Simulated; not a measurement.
**Migration: a Si vacancy in zincblende SiGe, 63 atoms, charge −4**

These are results of an electronic-structure code, DFT, PBEsol, PAW, plane waves, not measurements.

Command:

```sh
dft run in.yaml --threads 8 --pin off --max-ram 118750MiB --runs-dir r --events-out ev --progress --plain --backend cuda --devices 0, --max-vram 170GiB
```

The input less its lattice and atoms:

```yaml
crystal:
  symmetry: { detect: false }
kpoints:
  mp_grid: { grid: [1, 1, 1], shift: [0.25, 0.25, 0.25] }
hamiltonian:
  xc: pbesol
total_charge: -4
scf:
  occupations: { method: fermi_dirac, width: 0.01 }
neb:
  images: 5
  f_tol: 0.06
  max_iterations: 90
  relax_end_points: true
```

First end, relaxed:

```
Si Ge
1.0
    11.07950    0.00000    0.00000
     0.00000   11.07950    0.00000
     0.00000    0.00000   11.07950
Si Ge
31 32
Direct
  0.00023 0.00063 0.00021
  0.99922 0.99963 0.50178
  0.99921 0.50222 0.99916
  0.99870 0.50021 0.49979
  0.50184 0.99958 0.99920
  0.49983 0.99904 0.49981
  0.49983 0.50020 0.99868
  0.25281 0.25319 0.00281
  0.25956 0.25993 0.51007
  0.25021 0.75020 0.00030
  0.25263 0.74686 0.49513
  0.74980 0.25055 0.00032
  0.74648 0.25301 0.49520
  0.74818 0.74853 0.99681
  0.73706 0.73738 0.50467
  0.25284 0.00324 0.25277
  0.25024 0.00068 0.74978
  0.25957 0.51047 0.25953
  0.25268 0.49563 0.74644
  0.74984 0.00067 0.25023
  0.74820 0.99718 0.74815
  0.74651 0.49559 0.25262
  0.73706 0.50502 0.73705
  0.00283 0.25321 0.25279
  0.00035 0.25059 0.74979
  0.00035 0.75020 0.25016
  0.99683 0.74856 0.74814
  0.51012 0.25992 0.25955
  0.49521 0.25300 0.74649
  0.49521 0.74684 0.25265
  0.50471 0.73741 0.73702
  0.12622 0.12661 0.12620
  0.12733 0.12766 0.62329
  0.12731 0.62367 0.12725
  0.12629 0.62509 0.62467
  0.62332 0.12762 0.12731
  0.62470 0.12663 0.62469
  0.62470 0.62506 0.12628
  0.58634 0.58665 0.58631
  0.37791 0.37826 0.13143
  0.39752 0.39785 0.61390
  0.37630 0.87638 0.12553
  0.37462 0.87250 0.62571
  0.87601 0.37666 0.12550
  0.87220 0.37498 0.62572
  0.87374 0.87411 0.12368
  0.86921 0.86957 0.61945
  0.37792 0.13182 0.37790
  0.37629 0.12590 0.87601
  0.39748 0.61428 0.39748
  0.37463 0.62615 0.87217
  0.87601 0.12595 0.37626
  0.87374 0.12410 0.87370
  0.87221 0.62615 0.37457
  0.86919 0.61989 0.86916
  0.13146 0.37830 0.37788
  0.12557 0.37669 0.87597
  0.12556 0.87644 0.37624
  0.12371 0.87412 0.87370
  0.61394 0.39788 0.39747
  0.62576 0.37497 0.87218
  0.62577 0.87251 0.37461
  0.61952 0.86956 0.86916
```

The last end differs by the jump below and was relaxed too.

Atom 23 (Si) jumps. The converged band:

```tsv
image	path length (Å)	energy (eV)	x of the mover (Å)	y (Å)	z (Å)
0	0.00	0.000	8.166	5.595	8.166
1	1.02	0.733	7.793	5.417	7.793
2	2.03	1.357	7.197	4.978	7.197
3	3.05	1.141	6.730	4.772	6.730
4	4.07	1.407	6.137	5.027	6.136
5	5.04	0.756	5.745	5.350	5.745
6	6.02	0.000	5.647	5.653	5.647
```

Highest image (4):

```xyz
63
Lattice="11.0795 0.0000 0.0000 0.0000 11.0795 0.0000 0.0000 0.0000 11.0795" Properties=species:S:1:pos:R:3 pbc="T T T"
Si   11.0700    0.0018   11.0696
Si    0.0469   11.0111    5.5683
Si   11.0324    5.5737   11.0320
Si   11.0705    5.4672    5.5831
Si    5.5686   11.0111    0.0465
Si    5.5978   11.0739    5.5974
Si    5.5834    5.4672   11.0701
Si    2.8013    2.7790    0.0432
Si    2.7954    2.7784    5.5545
Si    2.7409    8.3061    0.0054
Si    2.8357    8.2892    5.5881
Si    8.2436    2.8926   10.9652
Si    8.4938    2.7971    5.6102
Si    8.4010    8.1739   10.9740
Si    8.3363    8.3199    5.4870
Si    2.7886   11.0699    2.7882
Si    2.6968    0.0723    8.3628
Si    2.9005    5.6652    2.9001
Si    2.7393    5.5460    8.3298
Si    8.3631    0.0723    2.6964
Si    8.2979    0.0123    8.2976
Si    8.3302    5.5460    2.7389
Si    6.1369    5.0271    6.1365
Si    0.0435    2.7790    2.8009
Si   10.9656    2.8926    8.2433
Si    0.0058    8.3061    2.7405
Si   10.9743    8.1739    8.4006
Si    5.5549    2.7784    2.7950
Si    5.6105    2.7971    8.4934
Si    5.5884    8.2892    2.8353
Si    5.4874    8.3199    8.3359
Ge    1.3909    1.3844    1.3905
Ge    1.3313    1.4540    6.9399
Ge    1.3948    6.8892    1.3945
Ge    1.3563    6.9466    6.9292
Ge    6.9403    1.4540    1.3309
Ge    6.9466    1.4867    6.9462
Ge    6.9296    6.9466    1.3559
Ge    6.3223    7.3577    6.3219
Ge    4.1595    4.2015    1.4546
Ge    4.1562    4.0652    7.0657
Ge    4.1686    9.6340    1.4304
Ge    4.1064    9.7747    6.9970
Ge    9.7181    4.1343    1.3645
Ge    9.4541    4.4784    7.1128
Ge    9.6659    9.6631    1.3284
Ge    9.7047    9.6503    6.9696
Ge    4.1973    1.3644    4.1970
Ge    4.1863    1.3423    9.7737
Ge    4.4692    6.8967    4.4689
Ge    4.1560    6.8938    9.7507
Ge    9.7741    1.3423    4.1859
Ge    9.6842    1.4306    9.6838
Ge    9.7511    6.8938    4.1557
Ge    9.4377    6.5407    9.4373
Ge    1.4550    4.2015    4.1591
Ge    1.3649    4.1343    9.7177
Ge    1.4308    9.6340    4.1683
Ge    1.3287    9.6631    9.6655
Ge    7.0661    4.0652    4.1558
Ge    7.1132    4.4784    9.4537
Ge    6.9974    9.7747    4.1061
Ge    6.9700    9.6503    9.7043
```

(1) What are the barriers forward and back?

Time: 41 s of wall time on one NVIDIA GB200 with 8 processor threads, on a host shared with other runs; peak host memory 2.7 GiB.

## Answers

(1) 1.407 eV forward and 1.407 eV back, at the single k point (¼, ¼, ¼) without its symmetry partners and without charge corrections. The one k point singles out an axis, so the ends can be distorted along it and jumps that symmetry makes equal can differ. At the first end the four neighbours lie 1.66, 2.04, 2.04, 2.05 Å from the vacant site; one stands apart, as that axis makes it, so a match with measurement can be chance. The highest image climbed; that it is a first-order saddle isn't proved.
